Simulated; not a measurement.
Level of theory: DFT PBE, scalar-relativistic, plane waves, PAW. Settings: cutoff 420 eV, Γ-centred meshes spaced at most about 0.3 Å⁻¹, and about 0.25 Å⁻¹ or finer for metals (2π included), Gaussian smearing. No spin polarisation.

These are static total energies at zero pressure.

**Question.** Order these relaxed structures of La3N by energy, lowest first, with the energy over the lowest of them.
A.

```
CELL_PARAMETERS angstrom
9.80477 0.00000 0.00000
-4.90239 8.49118 0.00000
0.00000 0.00000 3.32226
ATOMIC_POSITIONS crystal
La 0.77782 0.55564 0.25000
La 0.77782 0.22218 0.25000
La 0.44436 0.22218 0.25000
La 0.22218 0.44436 0.75000
La 0.55564 0.77782 0.75000
La 0.22218 0.77782 0.75000
N 0.33333 0.66667 0.25000
N 0.66667 0.33333 0.75000
```

B.

```
CELL_PARAMETERS angstrom
-2.91937 2.91937 2.91937
2.91937 -2.91937 2.91937
2.91937 2.91937 -2.91937
ATOMIC_POSITIONS crystal
La 0.00000 0.50000 0.50000
La 0.50000 0.00000 0.50000
La 0.50000 0.50000 0.00000
N 0.00000 0.00000 0.00000
```

**Answer.** A (0 meV/atom), B (886 meV/atom). Forms: A P6_3/mmc; B Im-3m. Counting La atoms around N (those within 1.25 times the shortest such distance or 1.15 times the sum of covalent radii): A has N 6; B has N 6. Both come from invented guesses.

Cells relaxed within their symmetry can be saddle points. Some types were kept out of the candidates beforehand, so the set may lack a known form.
